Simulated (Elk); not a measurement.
# Eigenvalues along a path: Au (bcc type), speed of light × 3

```xyz
1
Lattice="-1.6057 1.6057 1.6057 1.6057 -1.6057 1.6057 1.6057 1.6057 -1.6057" Properties=species:S:1:pos:R:3 pbc="T T T"
Au    0.0000    0.0000    0.0000
```

The cell is a prototype at a set volume, not relaxed; it needn't be the stable phase.

All numbers are LDA results (scalar-relativistic) from Elk 11.2.3 (with local patches), with a Γ-centred 17×17×17 k mesh, Fermi–Dirac smearing of 0.082 eV, R·Kmax = 7.5, lmax = 8, sphere radii Au 2.50 bohr, no spin polarisation. Methods: all-electron APW+lo with Dirac cores.

This run: bcc, speed of light scaled by 3.

The speed of light is scaled for the sake of the experiment; factors under 1 make relativity stronger than in nature.

Spin–orbit coupling is left out of the bands (the Dirac cores keep it), which matters for the heavy atoms. Elk's basis wasn't converged run by run.

Path points, in fractions of the reciprocal vectors: Γ (0.000, 0.000, 0.000), H (0.500, -0.500, 0.500), N (0.000, 0.000, 0.500), P (0.250, 0.250, 0.250). The distance column jumps between branches of the path. Levels in eV from the Fermi level; bands 11 to 18, counted from the lowest band of the run. The gap is zero.

```
# k(1/Å) point b11 b12 b13 b14 b15 b16 b17 b18
0.000 Γ -8.66 -6.22 -6.22 -6.22 -4.24 -4.24 15.61 15.61
0.280 - -8.30 -6.19 -6.19 -6.09 -4.47 -4.14 15.38 16.10
0.559 - -7.38 -6.08 -6.08 -5.70 -5.11 -3.83 14.96 16.92
0.839 - -6.57 -5.96 -5.77 -5.77 -5.11 -2.89 14.49 14.76
1.118 - -6.83 -6.65 -5.17 -5.17 -4.41 -0.84 12.56 12.56
1.398 - -7.56 -7.30 -4.34 -4.34 -3.71 1.97 9.63 9.63
1.677 - -8.02 -7.94 -3.44 -3.44 -3.21 4.92 7.42 7.42
1.957 H -8.19 -8.19 -3.03 -3.03 -3.03 6.54 6.54 6.54
2.233 - -8.01 -7.96 -3.63 -3.46 -2.99 5.96 6.18 7.38
2.510 - -7.62 -7.28 -4.94 -4.37 -2.90 4.43 5.69 9.31
2.787 - -7.49 -6.20 -6.18 -4.85 -2.77 2.42 5.46 11.57
3.063 - -7.88 -7.04 -4.88 -4.55 -2.67 0.41 5.41 12.35
3.340 N -8.10 -7.33 -4.28 -4.01 -2.63 -0.68 5.41 11.90
3.617 - -7.95 -7.24 -4.37 -4.06 -3.09 -2.15 7.33 12.37
3.893 - -7.63 -6.98 -4.53 -4.40 -4.13 -4.12 10.87 13.63
4.170 - -7.63 -6.62 -5.89 -5.18 -4.55 -4.18 14.19 15.14
4.447 - -8.32 -6.33 -6.19 -5.94 -4.37 -4.22 15.57 15.69
4.723 Γ -8.66 -6.22 -6.22 -6.22 -4.24 -4.24 15.61 15.61
5.006 - -8.30 -6.30 -6.30 -5.87 -4.30 -4.30 15.71 15.71
5.288 - -7.44 -6.55 -6.55 -4.73 -4.35 -4.35 14.83 14.83
5.571 - -6.86 -6.86 -6.53 -4.28 -4.28 -2.66 12.80 12.80
5.853 - -7.00 -7.00 -5.92 -4.14 -4.14 0.16 9.83 10.65
6.135 - -6.88 -6.88 -5.93 -4.00 -4.00 3.37 7.41 8.68
6.418 P -6.55 -6.55 -6.55 -3.96 -3.96 6.18 6.99 6.99
6.700 - -7.24 -6.20 -6.20 -4.01 -4.01 5.78 5.78 5.97
6.983 - -7.40 -6.18 -6.18 -4.03 -4.03 5.31 5.31 6.02
7.265 - -6.76 -6.67 -6.67 -3.82 -3.82 5.54 5.54 6.21
7.547 - -7.41 -7.41 -5.40 -3.47 -3.47 6.05 6.05 6.43
7.830 - -7.98 -7.98 -3.82 -3.15 -3.15 6.43 6.43 6.55
8.112 H -8.19 -8.19 -3.03 -3.03 -3.03 6.54 6.54 6.54
9.807 P -6.55 -6.55 -6.55 -3.96 -3.96 6.18 6.99 6.99
10.051 - -7.00 -6.80 -5.84 -4.03 -3.97 4.72 5.61 8.39
10.296 - -7.38 -7.23 -4.83 -4.15 -3.99 2.51 5.36 10.77
10.540 - -7.90 -7.32 -4.25 -4.01 -3.58 0.51 5.37 11.69
10.785 N -8.10 -7.33 -4.28 -4.01 -2.63 -0.68 5.41 11.90
```

Run time: the Elk run behind this took 34 s on one thread of Arm Neoverse V1. Launch command: `OMP_NUM_THREADS=1 elk`. The host was shared with other jobs, which can slow a run.
